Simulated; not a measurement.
Input

```yaml
crystal:
  lattice:
    - [2.537990499, 0.0, 0.0]
    - [0.0, 2.537990499, 0.0]
    - [0.0, 0.0, 3.5924124842]
  atoms:
    - { symbol: Ni, position: [0.0, 0.0, 0.0], spin: -0.649 }
    - { symbol: Ni, position: [0.5, 0.5, 0.5], spin: -0.649 }
hamiltonian:
  xc: pbesol
  pseudopotentials:
    kind: paw
    paw:
      Ni: "pseudopotentials/Ni.paw"
basis:
  ecutwfc: 420
  fft_grid_basis: typed
kpoints:
  mp_grid: { grid: [21, 21, 15], shift: [0, 0, 0] }
magnetization:
  spin_polarized: true
scf:
  occupations: { method: fermi_dirac, width: 0.05 }
output:
  stress: true
```

Terminal output

```
Warning: the record states the generating functional pbe (its physics header spells it `PBE`), which answers neither for hamiltonian.xc's functional nor for the pbesol family's — results may be inconsistent (PPs are generated against a specific XC)
Engine: dft, x86_64-unknown-linux-gnu
Pseudopotentials: kind: paw
Pseudopotential: Ni, paw, valence charge 18, recommended cutoff 420 eV (normal) 
Functional definition: PBEsol
  exchange = pbesol_x
  correlation = pbesol_c
Crystal: 2 atoms, lattice volume = 23.140 Å³
Basis set: ecut = 420 eV, 469 PW (Γ)
Bands: 23, of which v1, the nominal top of the filled ones, is band 18 counted from 1 (17 counted from 0)
Symmetry: 32 space group operations
Space group: I4/mmm (ITA 139), of the structure as read, at distance tolerance 2.8e-5 Å
Magnetic group: BNS 139.531 (UNI 1191), of the structure as read, at distance tolerance 2.8e-5 Å
k-points: 528 of 6615
Non-local potential: Ni, projectors of the file, l = 0: 3, l = 1: 2, l = 2: 3, l = 3: 1
PAW form: soft (Blöchl's): semilocal exchange-correlation on the pseudo side does not see the compensation charge
PAW frozen core: Ni, regenerated for the run's functional, and the local potential with it (the file was generated under x = pbe(κ = 0.804, μ = 0.2195149727645171), c = pbe(β = 0.06672455060314922))
PAW one-centre angular grid: Ni, 590 points (default); XC on 64 Gauss nodes
Initial density: superposition of atomic densities (chi_scale 0.1, normalization cell)
Starting moments: Σ|m| = 1.298 μB on 2 of 2 sites
Initial wavefunctions: pseudopotential atomic-orbital guess
Functional: x = pbesol(κ = 0.804, μ = 0.12345679012345678), c = pbesol(β = 0.046)
SCF iter   1: F=—  HF=-11608.561768 eV  |F-HF|=—  |Δ(HF+E_count)|=         —  Δρ=9.38e-2 (↑9.38e-2 ↓1.25e-2)  dr2=1.13e0  dr2_m=5.19e-1  M=-1.692 μB ∫|m|=1.797 μB  β_m=0.30  ethr=3.10e-3  ⟨swp⟩=5.3  Hψ=89426  notcnv=0
Mixer restart at iter 1: flushing history
SCF iter   2: F=—  HF=-11608.288130 eV  |F-HF|=—  |Δ(HF+E_count)|=   2.74e-1  Δρ=3.52e-2 (↑2.48e-2 ↓3.52e-2)  dr2=2.55e-2  dr2_m=1.69e-1  M=-1.580 μB ∫|m|=1.703 μB  β_m=0.34  ethr=3.10e-3  ⟨swp⟩=2.6  Hψ=43765  notcnv=0  defer=101
SCF iter   3: F=—  HF=-11608.907521 eV  |F-HF|=—  |Δ(HF+E_count)|=   6.19e-1  Δρ=2.38e-2 (↑9.61e-3 ↓2.38e-2)  dr2=3.32e-2  dr2_m=4.74e-2  M=-1.518 μB ∫|m|=1.659 μB  β_m=0.59  ethr=7.08e-5  ⟨swp⟩=2.3  Hψ=44967  notcnv=0  defer=101
SCF iter   4: F=—  HF=-11609.692069 eV  |F-HF|=—  |Δ(HF+E_count)|=   7.85e-1  Δρ=1.79e-2 (↑1.79e-2 ↓9.09e-3)  dr2=9.99e-2  dr2_m=5.54e-3  M=-1.378 μB ∫|m|=1.552 μB  β_m=0.80  ethr=7.08e-5  ⟨swp⟩=2.5  Hψ=47245  notcnv=0  defer=101
SCF iter   5: F=—  HF=-11609.797655 eV  |F-HF|=—  |Δ(HF+E_count)|=   1.06e-1  Δρ=2.98e-3 (↑2.98e-3 ↓2.34e-3)  dr2=4.04e-3  dr2_m=4.98e-5  M=-1.329 μB ∫|m|=1.511 μB  β_m=0.90  ethr=7.08e-5  ⟨swp⟩=2.3  Hψ=45804  notcnv=0  defer=108
SCF iter   6: F=—  HF=-11609.802742 eV  |F-HF|=—  |Δ(HF+E_count)|=   5.09e-3  Δρ=3.88e-4 (↑1.19e-4 ↓3.88e-4)  dr2=1.01e-5  dr2_m=1.02e-5  M=-1.321 μB ∫|m|=1.505 μB  β_m=0.91  ethr=1.12e-5  ⟨swp⟩=2.2  Hψ=44737  notcnv=0  defer=141
SCF iter   7: F=—  HF=-11609.802794 eV  |F-HF|=—  |Δ(HF+E_count)|=   5.18e-5  Δρ=7.44e-4 (↑7.44e-4 ↓2.06e-4)  dr2=1.22e-4  dr2_m=1.86e-5  M=-1.319 μB ∫|m|=1.503 μB  β_m=0.91  ethr=2.82e-8  ⟨swp⟩=2.0  Hψ=43582  notcnv=0  defer=138
SCF iter   8: F=—  HF=-11609.802821 eV  |F-HF|=—  |Δ(HF+E_count)|=   2.72e-5  Δρ=2.52e-5 (↑2.52e-5 ↓1.98e-5)  dr2=2.57e-7  dr2_m=1.76e-9  M=-1.318 μB ∫|m|=1.502 μB  β_m=0.90  ethr=2.82e-8  ⟨swp⟩=2.0  Hψ=44100  notcnv=0  defer=144
SCF iter   9: F=—  HF=-11609.802821 eV  |F-HF|=—  |Δ(HF+E_count)|=   5.19e-8  Δρ=1.84e-6 (↑1.84e-6 ↓6.37e-7)  dr2=1.99e-10  dr2_m=2.66e-10  M=-1.318 μB ∫|m|=1.503 μB  β_m=0.92  ethr=7.15e-10  ⟨swp⟩=2.3  Hψ=32480  notcnv=0  defer=145
SCF iter  10: F=-11609.802821 eV  HF=-11609.802821 eV  |F-HF|=3.15e-10  |Δ(HF+E_count)|=  6.91e-11  Δρ=1.15e-6 (↑1.15e-6 ↓5.90e-7)  dr2=4.01e-10  dr2_m=2.87e-11  M=-1.318 μB ∫|m|=1.503 μB  ethr=1.00e-12  ⟨swp⟩=1.1  Hψ=72447  notcnv=0
SCF 1 converged in 10 iterations: F = -11609.802821 eV  dr2 = 4.01e-10
SCF converged after 10 iterations
Magnetization: -1.3177 μB (17.3412 up, 18.6588 down)
Absolute magnetization: 1.5042 μB (∫|ρ↑−ρ↓|, with the PAW one-centre terms)
Spin contamination: 0.0150 ħ² per cell (⟨S²⟩ above its minimum at these occupations)
Per-site moments (μB) at R_I (Å): [(-0.6980258504433603, 1.0469210808375002), (-0.6980258504433601, 1.0469210808375002)]
Free energy (F): -11609.802821 eV
Harris-Foulkes:  -11609.802821 eV  (|F-HF|=3.15e-10)
Internal energy: -11609.771739 eV  (E = F + TS)
E sigma→0 (E₀):  -11609.787280 eV
Entropy (-TS):   -0.031082 eV (-15.541 meV/atom)
Fermi energy:    16.644016 eV
--- Per-component energies (eV) ---
  E_band       = -616.531652
  E_kinetic    = 562.100226
  E_local      = -7072.836569  (includes V_loc(G=0)·N_el)
  E_nonlocal   = 1273.863119
  E_hartree    = 2942.341265
  E_xc         = -167.448670
  E_vxc        = -216.649805  (∫ρ·V_xc dr)
  E_paw        = -3190.316624  (= ΣΔE_a)
  E_vpaw       = -1047.694259  (= ΣTr[D̂ρ^β])
  E_aug_tail   = 0.000918  (compensation charges beyond the density's cutoff)
  E_ewald      = -5957.869981
  E_core_change = 0.394578  (= ΣΔE_core)
  E_smearing   = -0.031082  (= −TS)
  E_closure    = 0.000000  (closes the sum)
  Σ components = -11609.802821   (vs F -11609.802821, Δ=0.00e0)
--- Stress (GPa, compression-positive) ---
      -19.062415       0.000000       0.000000
        0.000000     -19.062415       0.000000
        0.000000       0.000000     -19.148126
  P = ⅓ Tr σ = -19.0910 GPa (-190.910 kbar)
```

Time and hardware: the PBEsol equation of state behind this (2 atoms in its input) took 66 s (wall time) on one thread (processor not recorded). The program was a development build.
